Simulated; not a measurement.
## Computed properties of GeBr2

```
Ge Br
1.0
     4.07077    0.00000    0.00000
    -2.03538    3.52539    0.00000
     0.00000    0.00000    7.28192
Ge Br
1 2
Direct
  0.00000 0.00000 0.00000
  0.33333 0.66667 0.22050
  0.66667 0.33333 0.77950
```

Atoms are numbered in the order listed.

The cell was built from the CdI2 type and relaxed in the same program, and has space group P-3m1; it needn't be a known or the stable phase.

All numbers are computed: DFT, PBE, all-electron LAPW, scalar-relativistic; DFT, PBE, PAW with the program's default frozen-core files, scalar-relativistic; DFT, PBE, all-electron PAW with datasets made for the crystal, scalar-relativistic.

For LAPW: a Γ-centred 12×12×7 k mesh, Fermi–Dirac smearing of 0.05 eV, basis error target 0.5 meV/atom, no spin polarisation. PAW takes a cutoff of 420 eV at this cell. The crystal-made all-electron datasets (AE datasets) take a cutoff of 160 eV at this cell. The runs share mesh, smearing and spin set-up. Values come from LAPW unless marked.

```json
{"Band gap": "2.27 eV, indirect from the line H (0.333, 0.333, 0.5)–A (0, 0, 0.5) to A (0, 0, 0.5)", "Smallest direct gap on the path": "2.58 eV", "Löwdin charges (with 0.08 e of the cell spilling out of the atomic basis, so their sizes and signs hang on that basis)": "Ge1 0.38, Br2 -0.15 e", "Bader charges (from the PAW run)": "Ge1 +0.97, Br2 -0.48 e", "Field gradients Vzz (crystal-made datasets)": "Ge1 0.62 (η = 0.00), Br2 -0.67 (η = 0.00) in 10²¹ V/m²", "Volume per atom": "34.83 Å³", "Pressure at this cell": "0.00 GPa"}
```

Cost: 3 timed runs behind this (inputs of 3 atoms) took 43 s to 1.8 min of wall time each, on one thread (processor not recorded). Launch command: `dft run input.yaml --threads 1 --pin off --max-ram 3072MiB --backend cpu --events-out ev --progress --plain --runs-dir out`. The program was a development build.
